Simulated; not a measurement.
Gradients around a point defect in GaN with Ca replacing Ga

Defect: Ca replacing Ga, cell charge -1, 48 atoms; a supercell of GaN (wurtzite type, P6_3mc) built from an entry of the Crystallography Open Database (COD), with the ions relaxed around the defect (PBE).

```
CELL_PARAMETERS angstrom
6.36000 0.00000 0.00000
-4.77000 8.26188 0.00000
0.00000 0.00000 10.33200
ATOMIC_POSITIONS crystal
Ca 0.16941 0.22945 0.00093
Ga 0.16620 0.22181 0.49869
Ga 0.16725 0.55701 0.99836
Ga 0.16467 0.55596 0.49941
Ga 0.17193 0.89196 0.99860
Ga 0.16623 0.88734 0.49968
Ga 0.66202 0.21634 0.99688
Ga 0.66743 0.22278 0.50040
Ga 0.67300 0.56104 0.99772
Ga 0.67045 0.55668 0.49945
Ga 0.65963 0.88547 0.99708
Ga 0.66388 0.88599 0.49985
Ga 0.33403 0.11040 0.25399
Ga 0.33515 0.10971 0.74798
Ga 0.33467 0.44527 0.25444
Ga 0.33744 0.44935 0.74614
Ga 0.33240 0.77682 0.24805
Ga 0.33161 0.77698 0.75133
Ga 0.83120 0.10941 0.25353
Ga 0.82780 0.10832 0.74801
Ga 0.83223 0.44277 0.24722
Ga 0.83331 0.44381 0.75052
Ga 0.83381 0.77792 0.24788
Ga 0.83433 0.77786 0.75074
N 0.16654 0.22193 0.21444
N 0.16646 0.22282 0.68894
N 0.16649 0.55406 0.18800
N 0.16370 0.55649 0.68593
N 0.16751 0.88931 0.18840
N 0.16532 0.88693 0.68628
N 0.66557 0.22026 0.18787
N 0.66854 0.22442 0.68595
N 0.66640 0.55517 0.18756
N 0.67220 0.55697 0.68619
N 0.66559 0.88798 0.18743
N 0.66335 0.88479 0.68673
N 0.33488 0.10935 0.44245
N 0.34488 0.10120 0.92991
N 0.33625 0.44759 0.44288
N 0.36003 0.47736 0.92738
N 0.33215 0.77680 0.43628
N 0.32527 0.77477 0.93866
N 0.82855 0.10828 0.44229
N 0.80029 0.09620 0.92987
N 0.83290 0.44375 0.43562
N 0.83199 0.44242 0.93913
N 0.83403 0.77796 0.43631
N 0.84099 0.78274 0.93860
```

Atom numbers follow the list; atoms alike are taken as one site, whose name carries the number of the first.

The defect sits at fractional position (0.1694, 0.2294, 0.0009).

Method: Kohn–Sham DFT, r2SCAN, plane waves and PAW, scalar-relativistic, 500 eV cutoff, Γ-centred 4×3×2 k-points, Fermi–Dirac smearing 0.01 eV, cell charge -1.

Conventions: |V_zz| ≥ |V_yy| ≥ |V_xx|, η = (V_xx − V_yy)/V_zz, C_Q = eQV_zz/h.

Moments used: Q(43Ca) = -40.80 mb; Q(14N) = 20.44 mb; Q(69Ga) = 171.0 mb.

The last gradient column comes from a run on the pure host: its own cell of 4 atoms at the same lattice, r2SCAN, 12×12×7 k-points, ions relaxed with PBE. Small differences can come from the two k-meshes.

Task: What gradients do the nuclei at and around the defect feel?

Result: The run is not spin-polarised.

```
site  atoms alike  distance (Å)  to the next image (Å)  V_zz (10²¹ V/m²)     η  C_Q (MHz)  V_zz (η) in the pure host
  Ca            1          0.00                   6.36              0.92  0.99     -0.904             Ga 0.45 (0.00)
 N38            1          2.16                   4.81             -6.06  0.13      -2.99               0.038 (0.00)
 N44            1          2.16                   4.83             -6.18  0.06      -3.06               0.038 (0.00)
 N40            1          2.18                   6.45             -6.19  0.02      -3.06               0.038 (0.00)
 N25            1          2.21                   6.72             -6.04  0.03      -2.98               0.038 (0.00)
 Ga3            1          3.13                   5.50              3.87  0.42       16.0                0.45 (0.00)
 Ga6            1          6.09                   6.12              0.79  0.25       3.28                0.45 (0.00)
 N41            1          6.57                   6.65             -0.14  0.64     -0.071               0.038 (0.00)
```

The nearest sites are listed, then the nearest (where missing) and the farthest of each element: 8 of 48 sites, with |V_zz| up to 5.58 on the others.

Against the pure host, among the host's own atoms, the gradient tensor moves most on N40 at 2.18 Å, by 6.17 along its most changed direction (V_zz from 0.038 to -6.19); on N41, the farthest listed (6.57 Å), it moves by 0.13. On Ga6 the largest value lies along another axis than in the host, so the two V_zz can't be compared directly.

The impurity has 4 N at 2.16–2.21 Å; also 1 N at 3.22 Å.

The defect repeats with the cell of 48 atoms, so it feels its images. Ga6 and N41 lie about as near to a second image as to the first, so V_zz and η there (zeros too) aren't those beside a lone defect. The shape of the repeated cell lowers the symmetry of the defect's site from 3m to 1, so η and the spread among like neighbours partly reflect the cell. A uniform background compensates the cell's charge. Where η is near 1 the sign of V_zz means little. At these positions the forces reach 0.2 eV/Å with r2SCAN.

Hardware: 4 threads of Arm Neoverse V2 (aarch64; 8 cores open to the job, memory cap 8.0 GiB, no GPU), a shared host with a load of 0.8 a core. Wall time 4 min, CPU time 15 min, peak memory 5.1 GiB.
